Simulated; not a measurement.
AlBAs2, ordered on the zincblende lattice (P-4m2) with 4 atoms a cell, relaxed with r2SCAN, was run in a PAW code under altered settings. All numbers are computed, without spin polarisation but where a row says otherwise.

```xyz
4
Lattice="3.6609 0.0000 0.0000 0.0000 3.6609 0.0000 0.0000 0.0000 5.4130" Properties=species:S:1:pos:R:3 pbc="T T T"
B     0.0000    0.0000    0.0000
As    0.0000    1.8304    1.1523
Al    1.8304    1.8304    2.7065
As    1.8304    0.0000    4.2607
```

The base run's other keys:
```yaml
kpoints:
  mp_grid: { grid: [4, 4, 2] }
hamiltonian:
  xc: hse06
scf:
  occupations: { method: fixed }
  n_extra_bands: 5
```

It takes 18 iterations with 1403 plane waves at 420 eV and 12 k points, and leaves a mean stress of -0.21 GPa. The gap over this mesh is 1.430 eV. It ran on 4 threads of Arm Neoverse N1, on a shared host.

Outcomes, with energy and stress as changes against the base:
```csv
setting,outcome,ΔF (meV/atom),Δ mean stress (GPa),gap on the mesh (eV),iterations,wall time
scf.exx.ecutfock_ratio: 4,converged,0.0,0.0,1.430,18,18 s
basis.ecutrho_ratio: 8,converged,0.0,0.0,1.430,18,20 s
```
A dash marks a value that wasn't obtained or can't be compared. Stress is positive in compression. The base took 17 s. The base's mesh is coarse for a hybrid, so its own values aren't converged.

Within 1 meV an atom, 0.1 GPa and 0.005 eV of the base stay: scf.exx.ecutfock_ratio: 4; basis.ecutrho_ratio: 8.

The runs are scalar-relativistic, without spin-orbit coupling.

The program warns that its thresholds are loose for a hybrid's stress.

The meshes of the hybrids are coarse, so their gaps aren't converged to the digits shown.
